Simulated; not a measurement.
Li started on a Be site in zincblende BeSe, 64 atoms, charge −1

All numbers come from an electronic-structure code (PAW, plane waves, no spin–orbit coupling) at the single k point (¼, ¼, ¼) without its symmetry partners. The atoms were relaxed with PBEsol in a fixed cell; other functionals are single points on those atoms unless said otherwise. The valence top and gap of the host come from its small cell on a dense mesh, with the band extrema sought between the mesh points, lined up by the mean potential, PBEsol gap 2.47 eV, HSE06 (atoms relaxed with HSE06) gap 3.44 eV. The charge correction uses an assumed dielectric constant of 7.

Relaxed structure:

```
Be Li Se
1.0
    10.25764    0.00000    0.00000
     0.00000   10.25764    0.00000
     0.00000    0.00000   10.25764
Be Li Se
31 1 32
Direct
  0.99986 0.00003 0.99991
  0.99980 0.99991 0.50014
  0.99983 0.50009 0.99978
  0.99990 0.50019 0.50015
  0.49997 0.99984 0.99974
  0.50005 0.00003 0.50006
  0.50003 0.50010 0.99984
  0.25050 0.25055 0.00042
  0.24943 0.24949 0.50287
  0.24999 0.74943 0.99950
  0.24900 0.75089 0.49688
  0.74957 0.25034 0.99955
  0.75091 0.24912 0.49679
  0.74936 0.74948 0.00006
  0.75051 0.75043 0.50242
  0.25044 0.00089 0.25029
  0.25015 0.99981 0.74955
  0.24932 0.50318 0.24926
  0.24886 0.49705 0.75084
  0.74960 0.99989 0.25012
  0.74928 0.00025 0.74947
  0.75083 0.49725 0.24887
  0.75037 0.50282 0.75048
  0.00059 0.25073 0.25049
  0.99948 0.25033 0.74939
  0.99963 0.75003 0.25025
  0.99997 0.74972 0.74938
  0.50305 0.24941 0.24926
  0.49693 0.24927 0.75082
  0.49686 0.75135 0.24904
  0.50235 0.75060 0.75028
  0.49965 0.49960 0.49933
  0.12533 0.12566 0.12534
  0.12368 0.12390 0.62536
  0.12355 0.62555 0.12363
  0.12566 0.62540 0.62511
  0.62537 0.12376 0.12354
  0.62513 0.12602 0.62508
  0.62506 0.62539 0.12575
  0.63229 0.63247 0.63227
  0.37544 0.37572 0.12583
  0.36816 0.36848 0.63266
  0.37480 0.87708 0.12352
  0.37520 0.87505 0.62502
  0.87688 0.37513 0.12358
  0.87478 0.37543 0.62505
  0.87504 0.87525 0.12510
  0.87652 0.87676 0.62520
  0.37561 0.12599 0.37550
  0.37504 0.12379 0.87680
  0.36824 0.63292 0.36812
  0.37526 0.62523 0.87478
  0.87700 0.12374 0.37492
  0.87508 0.12531 0.87499
  0.87493 0.62529 0.37521
  0.87663 0.62547 0.87656
  0.12596 0.37578 0.37555
  0.12358 0.37506 0.87688
  0.12367 0.87711 0.37494
  0.12525 0.87529 0.87508
  0.63284 0.36827 0.36799
  0.62508 0.37546 0.87489
  0.62511 0.87509 0.37520
  0.62530 0.87667 0.87652
```

Chemical potentials μ are those of reference phases of the elements at zero temperature by the same functional (the usual solids, diamond for C, grey Sn, and the molecules H2, N2, O2, F2, Cl2, Br2 and S8).

| functional | E(defect) − E(host) − Σ nμ + q·E_VBM (eV) | monopole (eV) | alignment (eV) | formation energy at E_F = VBM (eV) | moment (μB) | wall time, shared host |
| --- | --- | --- | --- | --- | --- | --- |
| PBEsol | 0.84 | 0.28 | 0.01 | 1.13 | 0 (no spin) | 3.3 s on NVIDIA GB200 (relaxation) |
| HSE06 (atoms relaxed with HSE06) | 1.37 | 0.28 | 0.02 | 1.67 | 0 (no spin) | 18 s on NVIDIA GB200 (relaxation) |

Problem. How does the monopole term follow by hand for this cubic cell?

Solution. q²·α·e²/(4πε₀)/(2εL) with the Madelung constant α = 2.837 and e²/4πε₀ = 14.40 eV·Å: 1 × 2.837 × 14.40 / (2 × 7 × 10.258) = 0.28 eV.

HSE06 (atoms relaxed with HSE06) one-electron levels near the gap (the ten most localised at most), from the host's valence top, not corrected for the charge's images:

```
level (eV)  spin  filling  atoms sharing it  element of the atom with most weight
     -0.16  both     2.00              29.9                                spread
     -0.16  both     2.00              30.0                                spread
```

All elements are taken at their own reference at once; growth conditions shift these energies, within the limits that competing phases set.

One k point and a cell of this size can leave errors of several tenths of an eV in such numbers.
